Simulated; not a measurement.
**Structures of ScPdC₄: which is lowest?**

Plane-wave DFT with scalar-relativistic PAW potentials, cutoff 420 eV, Γ-centred meshes chosen by cell and gap, Gaussian smearing with energies taken to zero width. Every cell was relaxed (cell and atoms) in a run of its own, within the symmetry of its start. Functional: PBE.

Relaxed structures (starts from databases or built by putting these elements on another compound's sites):
A. F-43m, 6 atoms in the computed cell, a = 6.339 Å; sites (symmetry × multiplicity) Sc -43m × 4, Pd -43m × 4, C .3m × 16; start: built
B. I4_1/amd, 12 atoms in the computed cell, a = 8.501 Å, c = 5.435 Å; sites (symmetry × multiplicity) Sc -4m2 × 4, Pd -4m2 × 4, C .m. × 16; start: built

Question: Rank them by energy. Could pressure change the order?

Answer:
```csv
structure,group,E − E(lowest) (meV/atom),V (Å³/atom),gap on mesh (eV)
B,I4_1/amd,0.0,16.36,0.00
A,F-43m,538,10.61,0.00
```

B is lowest, 538 meV/atom under A. A is denser by 5.75 Å³/atom, so pressure favours it: ΔE/ΔV, with ΔE in eV and 1 eV/Å³ = 160.2 GPa, gives about 15 GPa for equal enthalpy if both cells were rigid, a rough figure since the two compress differently. Other structures may lie lower than all of these, and vibrations aren't counted.

Of two timed runs behind this (PBE cell relaxation; inputs of 6 to 12 atoms), the shorter took 2.3 min of wall time and the longer 3.3 min, on one thread of Arm Neoverse V2. Launch command: `dft run input.yaml --threads 1 --pin off --max-ram 2560MiB --backend cpu --events-out ev --progress --plain --runs-dir out`. The hosts were shared, and the program was a development build.
